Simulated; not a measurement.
The calculation used an electronic-structure code, DFT PBE, scalar-relativistic, plane waves, PAW. Cutoff 420 eV, Γ-centred meshes of about 0.25 Å⁻¹ or finer for metals and 0.3 Å⁻¹ for insulators (2π included), Gaussian smearing. No spin polarisation.

All energies are static (0 K, no zero-point motion).

Two forms of Si2Sb5Se were relaxed alike.

A.

Space group I4/mmm (No. 139). a = 5.963 Å, b = 5.963 Å, c = 11.789 Å, α = 90.00°, β = 90.00°, γ = 90.00°
| atom | site | symmetry | x | y | z |
| --- | --- | --- | --- | --- | --- |
| Si | 4c | mmm. | 0.0000 | 0.5000 | 0.0000 |
| Sb | 4d | -4m2 | 0.0000 | 0.5000 | 0.2500 |
| Sb | 4e | 4mm | 0.5000 | 0.5000 | 0.2461 |
| Sb | 2a | 4/mmm | 0.0000 | 0.0000 | 0.0000 |
| Se | 2b | 4/mmm | 0.5000 | 0.5000 | 0.0000 |

B.

Space group P-3m1 (No. 164). a = 4.080 Å, b = 4.080 Å, c = 14.199 Å, α = 90.00°, β = 90.00°, γ = 120.00°
```csv
atom,site,symmetry,x,y,z
Si,2d,3m.,0.3333,0.6667,0.1086
Sb,2d,3m.,0.3333,0.6667,0.3638
Sb,2d,3m.,0.3333,0.6667,0.7869
Sb,1b,-3m.,0.0000,0.0000,0.5000
Se,1a,-3m.,0.0000,0.0000,0.0000
```

Task: Which would you expect to be lower, and how large is the difference?

Result: B is lower, by 30 meV/atom. A has space group I4/mmm (No. 139), 26.2 Å³/atom and no gap on its mesh; B has space group P-3m1 (No. 164), 25.6 Å³/atom and no gap. Counting Sb or Si atoms around Se (for each partner element, those within 1.25 times its shortest distance or 1.15 times the sum of covalent radii, where it is the nearest in units of that sum or under 1.3; a plus sign parts groups by distance over the sum of covalent radii; the shortest distance is added where it exceeds 1.18 times the sum of covalent radii), A has Se 2+4 and B has Se 6 from 2.8 Å. A holds Sb–Sb bonds in all directions (shortest 2.98 Å); B holds Sb–Sb nets (shortest 3.05 Å). Even the lower one lies +0.19 eV/atom against the reference forms of the elements (uncorrected), so neither is stable at this level. In A, Si is surrounded by 4 Sb at 2.95–2.98 Å and 2 Se at 2.98 Å; Sb on a site of symmetry -4m2 has 2 Si at 2.95 Å and 4 Sb at 2.98 Å; Se has 2 Sb at 2.90 Å and 4 Si at 2.98 Å; 2 more sites not described. In B, around Si lie 3 Sb at 2.78 Å and 3 Se at 2.82 Å; Sb on a site of symmetry 3m has 6 Sb at 3.05–3.18 Å; Se is surrounded by 6 Si at 2.82 Å; 2 more sites not described. Both come from trial cells of a structure search, whose lowest cell (Cm, 28.4 Å³/atom) lies 36 meV/atom below the lower of the two.

Spin–orbit coupling, which can matter for Sb, is left out. Cells relaxed within their symmetry can be saddle points. Some candidate types were left out of the draw beforehand, so a known form may be missing.

Time and hardware: 3 of the runs behind this (PBE cell relaxation; inputs of 8 atoms) took 2.6 to 4.8 min of wall time each, on 1 to 4 threads of Intel Xeon Platinum 8175M (Skylake/Cascade Lake). Launch command of the longest: `dft run input.yaml --threads 1 --pin off --max-ram 2560MiB --backend cpu --events-out ev --progress --plain --runs-dir out`. The hosts were shared, and the program was a development build.
